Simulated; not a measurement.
**Trial structures of KBaH₃**

KBaH₃ was placed in 5 structures, borrowed from other compounds or built from prototypes, and relaxed with PBEsol and then r2SCAN+rVV10 in a plane-wave code, symmetry kept. Energies are static, from a final single point; gaps are the least over its mesh and special points. No spin polarisation and no zero-point or thermal terms; whether a cell exists isn't addressed.

```csv
start,ends in,volume (Å³/atom),"energy, r2SCAN+rVV10 (meV/atom)","gap, r2SCAN+rVV10 (eV)",shaken (PBEsol)
NaFeF3 type (No. 63),Cmcm,23.07,68,2.06,not tested
NaNbO3 type (No. 148),R-3,23.45,35,3.18,not tested
NaNbO3 type (No. 161),R3c,22.97,26,3.16,not tested
BiSbTe3 type (No. 160),R3m,20.51,0,3.24,returns (10 atoms)
KZnF3 type (No. 221),Pm-3m,26.66,131,2.30,falls 97 meV
```
Energies count from the lowest cell; the last column tells what a randomly displaced small cell does when relaxed without symmetry, which tests only the distortions that fit it.

Of the symmetric cells the lowest is the one started from BiSbTe3 type (No. 160), which ends in R3m (No. 160), 26 meV an atom below the next (NaNbO3 type (No. 161)). Other structures, not tried here, could lie lower.

The cells shaken are PBEsol's, whose volumes can differ from those tabled by ten per cent. The falls are PBEsol's, in meV an atom on the shaken cell's own mesh; a cell that falls isn't a minimum, and its place in the table may change once it distorts.

The cells in order of energy (the first three):
- BiSbTe3 type (No. 160): R3m, 20.51 Å³ an atom. Ba is surrounded by 9 H at 2.44–3.04 Å; K is surrounded by 7 H at 2.74–3.02 Å; H is surrounded by 3 K at 2.78 Å and 3 Ba at 2.97 Å; H is surrounded by 3 K at 3.02 Å and 3 Ba at 3.04 Å; H is surrounded by 3 Ba at 2.44 Å and 1 K at 2.74 Å.
- NaNbO3 type (No. 161): R3c, 22.97 Å³ an atom. Around K lie 6 H at 2.68–2.74 Å; around Ba lie 6 H at 2.63–2.69 Å; around H lie 2 Ba at 2.63–2.69 Å and 2 K at 2.68–2.74 Å.
- NaNbO3 type (No. 148): R-3, 23.45 Å³ an atom. K is surrounded by 6 H at 2.74–2.79 Å; Ba is surrounded by 6 H at 2.62–2.67 Å; H is surrounded by 2 Ba at 2.62–2.67 Å and 2 K at 2.74–2.79 Å.

The lowest symmetric cell:
```xyz
5
Lattice="2.0851 1.2038 6.8104 -2.0851 1.2038 6.8104 0.0000 -2.4076 6.8104" Properties=species:S:1:pos:R:3 pbc="T T T"
Ba    0.0000    0.0000   11.5725
K     0.0000    0.0000    7.8982
H     0.0000    0.0000   20.1284
H     0.0000    0.0000   16.5349
H     0.0000    0.0000    5.1595
```

Spin-orbit coupling is left out.

Wall times with 5 to 10 atoms in the input: PBEsol relaxation (7 runs), 5.7 s to 2.2 min each; r2SCAN+rVV10 single point (5 runs), 8 to 30 s each; r2SCAN+rVV10 relaxation (5 runs), 17 to 93 s each. They ran on 2 to 4 threads of Arm Neoverse V1 or Arm Neoverse V2. Launch command of the longest: `dft run input.yaml --threads 2 --pin off --max-ram 2211MiB --backend cpu --events-out ev --progress --plain --runs-dir out`. Each time covers all that its run computed. The hosts were shared, and the program was a development build.
